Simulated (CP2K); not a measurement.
TiP:

```xyz
2
Lattice="3.9249 0.0000 0.0000 1.9624 3.3990 0.0000 1.9624 1.1330 3.2046" Properties=species:S:1:pos:R:3 pbc="T T T"
Ti    3.9249    2.2660    1.6023
P     1.9624    1.1330    0.8012
```

The cell was built by a generator and needn't be a form met in nature.

Base run:

| Item | Value |
| --- | --- |
| Program | CP2K 2026.2 |
| Functional | optB88-vdW |
| Potentials or basis | POTENTIAL_UZH Ti GTH-PBE-q12, P GTH-PBE-q5; TZVP-MOLOPT-PBE-GTH basis |
| Density cutoff | 9184 eV |
| k mesh | 8 × 8 × 8 |
| Occupations | fermi-dirac, width 0.05 eV |
| Spin | no spin polarisation |

Its results: band gap on the k mesh none (metal or under the smearing width); pressure 0.2 GPa.

Task: The run is repeated on the same cell with these changes: functional from optB88-vdW to LDA. What comes out?

Result: Band gap on the k mesh none (metal or under the smearing width); pressure -3.7 GPa.

Caveats: the potentials were made for another functional, which shifts forces and pressure; the basis of atomic orbitals isn't converged, which shifts pressures, moduli and gaps.

Not every run made on this cell is shown here.

Wall times with 2 atoms in the input: LDA band structure, 35 s; optB88-vdW single point, 35 s. They ran on one thread of AMD EPYC 9R45 (Zen 5). Launch command of the longer: `OMP_NUM_THREADS=1 cp2k.psmp -i tip_scf.inp -o tip_scf.out`. Each time covers all that its run computed. The hosts were shared with other jobs.
